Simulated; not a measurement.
Method: DFT PBE, scalar-relativistic, plane waves, PAW. Settings: cutoff 420 eV, Γ-centred meshes spaced at most about 0.3 Å⁻¹, and about 0.25 Å⁻¹ or finer for metals (2π included), Gaussian smearing. Spin is collinear.

Each guess is relaxed in cell and atoms at zero pressure, on a coarse mesh first where it starts far from rest and then on a converged one. The steps can't lower the symmetry of the start, but it can rise. Energies are static (0 K, no zero-point motion).

Two unrelaxed guesses for AlNiC4N4:

Guess 1. (collinear spin from parallel moments)

```
CELL_PARAMETERS angstrom
5.83412 0.00000 0.00000
0.00000 5.83412 0.00000
0.00000 0.00000 5.83412
ATOMIC_POSITIONS crystal
Al 0.00000 0.00000 0.00000
Ni 0.50000 0.50000 0.50000
C 0.18555 0.18555 0.18555
C 0.18555 0.81445 0.81445
C 0.81445 0.18555 0.81445
C 0.81445 0.81445 0.18555
N 0.30134 0.30134 0.30134
N 0.30134 0.69866 0.69866
N 0.69866 0.30134 0.69866
N 0.69866 0.69866 0.30134
```

Guess 2. (collinear spin from parallel moments)

```
CELL_PARAMETERS angstrom
5.83066 0.00000 0.00000
0.00000 5.83066 0.00000
0.00000 0.00000 5.83066
ATOMIC_POSITIONS crystal
Al 0.50000 0.50000 0.50000
Ni 0.00000 0.00000 0.00000
C 0.18982 0.18982 0.18982
C 0.18982 0.81018 0.81018
C 0.81018 0.18982 0.81018
C 0.81018 0.81018 0.18982
N 0.30567 0.30567 0.30567
N 0.30567 0.69433 0.69433
N 0.69433 0.30567 0.69433
N 0.69433 0.69433 0.30567
```

Question: Where do they end, and which end is lower?

Answer: Guess 2 ends lower, by 189 meV/atom. Guess 1: P-43m at 19.9 Å³/atom → P-43m at 19.8 Å³/atom; Guess 2: P-43m at 19.8 Å³/atom → P-43m at 18.1 Å³/atom. The shortest distance is 1.17 Å (C–N) in the end of guess 1 and 1.18 Å (C–N) in the end of guess 2. End of guess 1. Conventional cell: a = 5.826 Å. Al has 4 C at 1.97 Å; around Ni lie 4 N at 1.91 Å; around C lie 1 N at 1.17 Å and 1 Al at 1.97 Å; N is surrounded by 1 C at 1.17 Å and 1 Ni at 1.91 Å. End of guess 2. Conventional cell: a = 5.656 Å. Al has 4 N at 1.84 Å; Ni is surrounded by 4 C at 1.88 Å; C has 1 N at 1.18 Å and 1 Ni at 1.88 Å; N has 1 C at 1.18 Å and 1 Al at 1.84 Å.

Ends held by symmetry can be saddle points. Even the lowest of the cells shown lies +0.09 eV/atom against the elements. In such compounds of Ni a zero gap at this level may well be an artefact, since no Hubbard U is applied. Another magnetic order may lie lower. Some structure types and database cells were kept out of the candidates from the start, so a known form may be missing.
